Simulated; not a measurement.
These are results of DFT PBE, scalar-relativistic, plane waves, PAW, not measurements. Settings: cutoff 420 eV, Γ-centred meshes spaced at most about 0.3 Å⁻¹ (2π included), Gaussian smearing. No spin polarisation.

Temperature and zero-point effects are left out.

Two relaxed structures of Sn4Se3S:

A.

```cif
data_structure
_symmetry_space_group_name_H-M 'Cm'
_symmetry_Int_Tables_number 8
_cell_length_a 8.6462
_cell_length_b 8.4963
_cell_length_c 6.0876
_cell_angle_alpha 90.000
_cell_angle_beta 90.926
_cell_angle_gamma 90.000
_cell_volume 447.14
loop_
_atom_site_label
_atom_site_type_symbol
_atom_site_symmetry_multiplicity
_atom_site_Wyckoff_symbol
_atom_site_fract_x
_atom_site_fract_y
_atom_site_fract_z
_atom_site_occupancy
Sn1 Sn 2 a 0.50794 0.00000 0.48811 1
Sn2 Sn 4 b 0.26461 0.26180 0.01134 1
Sn3 Sn 2 a 0.00685 0.00000 0.47499 1
Se1 Se 4 b 0.74278 0.25066 0.48760 1
Se2 Se 2 a 0.49502 0.00000 0.00831 1
S1 S 2 a 0.97700 0.00000 0.03134 1
```

B.

```cif
data_structure
_symmetry_space_group_name_H-M 'Cm'
_symmetry_Int_Tables_number 8
_cell_length_a 8.6565
_cell_length_b 8.4871
_cell_length_c 7.3794
_cell_angle_alpha 90.000
_cell_angle_beta 124.725
_cell_angle_gamma 90.000
_cell_volume 445.60
loop_
_atom_site_label
_atom_site_type_symbol
_atom_site_symmetry_multiplicity
_atom_site_Wyckoff_symbol
_atom_site_fract_x
_atom_site_fract_y
_atom_site_fract_z
_atom_site_occupancy
Sn1 Sn 4 b 0.76096 0.73990 0.99290 1
Sn2 Sn 2 a 0.26526 0.50000 0.51235 1
Sn3 Sn 2 a 0.76900 0.50000 0.52441 1
Se1 Se 4 b 0.99769 0.25270 0.50838 1
Se2 Se 2 a 0.48579 0.50000 0.98367 1
S1 S 2 a 0.96280 0.50000 0.97701 1
```

Problem. Which arrangement of the elements on these sites is preferred, and by what margin?

Solution. They are level within the accuracy (under 1 meV/atom apart). The two share one framework of sites and differ in which element sits where. A has Se and S ordered on rock salt sites, space group Cm (No. 8), 27.9 Å³/atom and a gap of 0.43 eV on its mesh; B has Se and S ordered on rock salt sites, space group Cm (No. 8), 27.8 Å³/atom and a gap of 0.42 eV. Counting S or Se atoms around Sn (for each partner element, those within 1.25 times its shortest distance or 1.15 times the sum of covalent radii, where it is the nearest in units of that sum or under 1.3; a plus sign parts groups by distance over the sum of covalent radii; a slash parts the counts of unlike sites), A has Sn 5/6 and B has Sn 5/5+1/6. Origin: A and B, each invented, then shaken at random and relaxed again. The lowest form computed isn't among them: it has space group Pm (No. 6), 27.7 Å³/atom and lies 13 meV/atom below the best shown.

Kohn–Sham gaps at this level usually fall short of measured ones.
